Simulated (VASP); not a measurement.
# HRu7 in VASP: relaxation of the atoms with PBE

Aim: the relaxation of the atoms of HRu7 with PBE.

Everything below comes from runs of VASP 6.6.1. Logs are shortened: lines on timing, memory, paths and dates and some standing lists are left out, and cuts for length are marked.

### 1 The structure

The cell holds a slab with vacuum, 8 atoms: a = 2.706 Å, b = 2.706 Å, c = 30.246 Å, α = 90.00°, β = 90.00°, γ = 60.00°.

### 2 Relaxation of the atoms, PBE

Input file INCAR:

```
PREC     = Accurate       # precision mode
ENCUT    = 400            # plane-wave cutoff, eV
EDIFF    = 1E-6           # SCF threshold, eV
ISMEAR   = 0              # smearing method
SIGMA    = 0.1            # smearing width, eV
LREAL    = False          # projectors in reciprocal space
LASPH    = True           # aspherical terms in the spheres
NELM     = 100            # most SCF steps
ALGO     = Normal         # electronic algorithm
ISIF     = 2              # what is computed and relaxed
LWAVE    = False          # write WAVECAR
LCHARG   = False          # write CHGCAR
GGA      = PE             # functional
IBRION   = 2              # ionic algorithm
NSW      = 40             # ionic steps
EDIFFG   = -0.01          # ionic threshold
```

Input file KPOINTS:

```
Automatic mesh
0
Gamma
  16 16 1
```

Input file POSCAR:

```
HRu7
1.0
    2.7060000000      0.0000000000      0.0000000000
    1.3530000000      2.3434647426      0.0000000000
    0.0000000000      0.0000000000     30.2460000000
Ru H
7 1
Direct
    0.0000000000      0.0000000000      0.2876413410
    0.3333333333      0.3333333333      0.3584275607
    0.0000000000      0.0000000000      0.4292137803
    0.3333333333      0.3333333333      0.5000000000
    0.0000000000      0.0000000000      0.5707862197
    0.3333333333      0.3333333333      0.6415724393
    0.0000000000      0.0000000000      0.7123586590
    0.6666666667      0.6666666667      0.7470739933
```

Potentials or basis: VASP PAW PBE potentials, release 64 (Ru_pv, H).

The run is started by

```console
cat potpaw_PBE.64/Ru_pv/POTCAR potpaw_PBE.64/H/POTCAR > POTCAR
mpirun -np 1 vasp_std > vasp.out
```

OUTCAR:

```text
PREC = Accurate
   ENCUT = 400
   EDIFF = 1E-6
   ISMEAR = 0
   LREAL = False
   LASPH = True
   NELM = 100
   ISIF = 2
   GGA = PE
   IBRION = 2
   NSW = 40
   EDIFFG = -0.01

 ion  position               nearest neighbor table
   1  0.000  0.000  0.288-   2 2.65   2 2.65   2 2.65
   2  0.333  0.333  0.358-   3 2.65   3 2.65   3 2.65   1 2.65   1 2.65   1 2.65
   3  0.000  0.000  0.429-   2 2.65   2 2.65   2 2.65   4 2.65   4 2.65   4 2.65
   4  0.333  0.333  0.500-   3 2.65   5 2.65   3 2.65   5 2.65   3 2.65   5 2.65
   5  0.000  0.000  0.571-   6 2.65   6 2.65   6 2.65   4 2.65   4 2.65   4 2.65
   6  0.333  0.333  0.642-   5 2.65   5 2.65   5 2.65   7 2.65   7 2.65   7 2.65
   7  0.000  0.000  0.712-   8 1.88   8 1.88   8 1.88   6 2.65   6 2.65   6 2.65
   8  0.667  0.667  0.747-   7 1.88   7 1.88   7 1.88

  LATTYP: Found a hexagonal cell.
 ALAT       =     2.7060000000
 C/A-ratio  =    11.1773835922

  Lattice vectors:

 A1 = (  -1.3530000000,  -2.3434647426,   0.0000000000)
 A2 = (   2.7060000000,   0.0000000000,   0.0000000000)
 A3 = (   0.0000000000,   0.0000000000,  30.2460000000)

Analysis of symmetry for initial positions (statically):
=====================================================================
 Subroutine PRICEL returns:
 Original cell was already a primitive cell.

 Routine SETGRP: Setting up the symmetry group for a
 hexagonal supercell.

 Subroutine GETGRP returns: Found  6 space group operations
 (whereof  6 operations were pure point group operations)
 out of a pool of 24 trial point group operations.

The static configuration has the point symmetry C_3v.

Analysis of symmetry for dynamics (positions and initial velocities):
=====================================================================
 Subroutine PRICEL returns:
 Original cell was already a primitive cell.

 Routine SETGRP: Setting up the symmetry group for a
 hexagonal supercell.

 Subroutine GETGRP returns: Found  6 space group operations
 (whereof  6 operations were pure point group operations)
 out of a pool of 24 trial point group operations.

The dynamic configuration has the point symmetry C_3v.

 Subroutine INISYM returns: Found  6 space group operations
 (whereof  6 operations are pure point group operations),
 and found     1 'primitive' translations

----------------------------------------------------------------------------------------

                                     Primitive cell
[... 113 lines left out ...]
   PSTRESS=    0.0 pullay stress
   NELECT =      99.0000    total number of electrons
   NUPDOWN=      -1.0000    fix difference up-down
   EMIN   =  10.00;   EMAX   =-10.00  energy-range for DOS
   EFERMI =   0.00;   METHOD = LEGACY
   ISMEAR =     0;   SIGMA  =   0.10  broadening in eV -4-tet -1-fermi 0-gaus
   EFERMI_NEDOS =   21; number of points for ismear=-14 and -15
   IALGO  =     38    algorithm
   IMIX   =      4    mixing-type and parameters
     AMIX     =   0.40;   BMIX     =  1.00
     AMIX_MAG =   1.60;   BMIX_MAG =  1.00
  volume/ion in A,a.u.               =      23.98       161.79
  Fermi-wavevector in a.u.,A,eV,Ry     =   1.313213  2.481613 23.463633  1.724528
  Thomas-Fermi vector in A             =   2.443551
   LORBIT       =      0    0 simple, 1 ext, 2 COOP (PROOUT), +10 PAW based schemes
   GGA     = PE    functional components
   LHFCALC =     F    Hartree Fock is set to
   AEXX    =    0.0000 exact exchange contribution
   IVDW    =     0    specifies the selected vdW correction
   LEPSILON=     F    determine dielectric tensor
   LRPA    =     F    only Hartree local field effects (RPA)
 conjugate gradient relaxation of ions
 non-spin polarized calculation
 Gauss-broadening in eV      SIGMA  =   0.10
  energy-cutoff  :      400.00
  volume of cell :      191.80
 maximum number of plane-waves:      3561
 NGX is ok and might be reduce to    18
   NGX =  9   NGY =  9   NGZ = 99

--------------------------------------- Ionic step        1  -------------------------------------------

 number of electron      98.9999969 magnetization

 Free energy of the ion-electron system (eV)
  ---------------------------------------------------
  ext. energy  EPLUGINS =         0.00000000
  ---------------------------------------------------
  free energy    TOTEN  =       -66.46039878 eV

  energy without entropy =      -66.42646893  energy(sigma->0) =      -66.44343385

------------------------ aborting loop because EDIFF is reached ----------------------------------------

  FORCE on cell =-STRESS in cart. coord.  units (eV):
  Direction    XX          YY          ZZ          XY          YZ          ZX
  --------------------------------------------------------------------------------------
  -------------------------------------------------------------------------------------
  Total       -0.0556556     -0.0556556     -1.4972285      0.0000000     -0.0000000      0.0000000
  in kB       -0.4649061     -0.4649061    -12.5067514      0.0000000     -0.0000000      0.0000000
  external PRESSURE =      -4.4788546 kB  Pullay stress =       0.0000000 kB
[... 197 lines left out ...]
--------------------------------------- Ionic step        6  -------------------------------------------

 number of electron      98.9999968 magnetization

 Free energy of the ion-electron system (eV)
  ---------------------------------------------------
  ext. energy  EPLUGINS =         0.00000000
  ---------------------------------------------------
  free energy    TOTEN  =       -66.49068421 eV

  energy without entropy =      -66.45801951  energy(sigma->0) =      -66.47435186

 E-fermi :   3.9866     XC(G=0):  -7.7564

 val. band max:        3.9804981876   @ k =   0.2500   0.0625   0.0000
 cond. band min:       3.9966496087   @ k =   0.2500  -0.0000   0.0000
 fundamental gap:      0.0161514210
 Fermi energy:         3.9866299037

 k-point     1 :       0.0000    0.0000    0.0000
  band No.  band energies     occupation
      1     -39.6575      2.00000
      2     -39.5556      2.00000
      3     -39.2869      2.00000
      4     -39.0292      2.00000
      5     -38.8539      2.00000
      6     -38.8539      2.00000
[... 1477 lines left out ...]
     58       6.6602      0.00000
     59       6.8744      0.00000

 [... further k-points ...]

------------------------ aborting loop because EDIFF is reached ----------------------------------------

  FORCE on cell =-STRESS in cart. coord.  units (eV):
  Direction    XX          YY          ZZ          XY          YZ          ZX
  --------------------------------------------------------------------------------------
  -------------------------------------------------------------------------------------
  Total        0.3682654      0.3682654     -0.5969714      0.0000000     -0.0000000     -0.0000000
  in kB        3.0762196      3.0762196     -4.9866619      0.0000000     -0.0000000     -0.0000000
  external PRESSURE =       0.3885924 kB  Pullay stress =       0.0000000 kB
[... 23 lines left out ...]
  FREE ENERGIE OF THE ION-ELECTRON SYSTEM (eV)
  ---------------------------------------------------
  free  energy   TOTEN  =       -66.4906842128 eV

  energy  without entropy=      -66.4580195075  energy(sigma->0) =      -66.47435186

 reached required accuracy - stopping structural energy minimisation
```

CONTCAR:

```text
HRu7
   1.00000000000000
     2.7060000000000000    0.0000000000000000    0.0000000000000000
     1.3530000000000000    2.3434647426000002    0.0000000000000000
     0.0000000000000000    0.0000000000000000   30.2459999999999987
  Ru              H
     7     1
Direct
     1.0000000000000000    0.0000000000000000    0.2889421395764832
     0.3333333332999970    0.3333333332999970    0.3573729027367204
     0.0000000000000000    0.0000000000000000    0.4284108681595588
     0.3333333332999970    0.3333333332999970    0.4998466857210602
     1.0000000000000000    0.0000000000000000    0.5713624208910545
     0.3333333332999970    0.3333333332999970    0.6419692977556701
     0.0000000000000000    0.0000000000000000    0.7122904043565875
     0.6666666667000030    0.6666666667000030    0.7468792741028643

  0.00000000E+00  0.00000000E+00  0.00000000E+00
  0.00000000E+00  0.00000000E+00  0.00000000E+00
  0.00000000E+00  0.00000000E+00  0.00000000E+00
  0.00000000E+00  0.00000000E+00  0.00000000E+00
  0.00000000E+00  0.00000000E+00  0.00000000E+00
  0.00000000E+00  0.00000000E+00  0.00000000E+00
  0.00000000E+00  0.00000000E+00  0.00000000E+00
  0.00000000E+00  0.00000000E+00  0.00000000E+00
```

It took 30 min on 1 thread of Intel Xeon Platinum 8259CL at 2.50GHz (Skylake/Cascade Lake), shared host; peak memory 0.35 GiB.

What came out:

| Item | Value |
| --- | --- |
| Free energy | -66.4907 eV |
| Energy gained by relaxing | 3.8 meV/atom |
| Ionic steps | 6 |
| Largest force after relaxing | 0.009 eV/Å |
| Band gap on the k mesh | none (metal or under the smearing width) |

Forces on the atoms (eV/Å):
```
Ru   0.000  0.000 -0.005
Ru   0.000  0.000 -0.005
Ru   0.000  0.000  0.004
Ru   0.000  0.000 -0.006
Ru   0.000  0.000 -0.002
Ru   0.000  0.000  0.009
Ru   0.000  0.000  0.007
H    0.000  0.000 -0.002
```

The path:
| step | energy change (eV) | largest force (eV/Å) | pressure (GPa) |
| --- | --- | --- | --- |
| 1 | 0.0000 | 0.6516 | -0.45 |
| 2 | -0.0282 | 0.1661 | -0.06 |
| 3 | -0.0288 | 0.1531 | 0.02 |
| 4 | -0.0301 | 0.0323 | 0.04 |
| 5 | -0.0302 | 0.0296 | 0.04 |
| 6 | -0.0303 | 0.0089 | 0.04 |

Final structure:
```
CELL_PARAMETERS angstrom
2.70600 0.00000 0.00000
1.35300 2.34346 0.00000
0.00000 0.00000 30.24600
ATOMIC_POSITIONS crystal
Ru 0.00000 0.00000 0.28894
Ru 0.33333 0.33333 0.35737
Ru 0.00000 0.00000 0.42841
Ru 0.33333 0.33333 0.49985
Ru 0.00000 0.00000 0.57136
Ru 0.33333 0.33333 0.64197
Ru 0.00000 0.00000 0.71229
H 0.66667 0.66667 0.74688
```
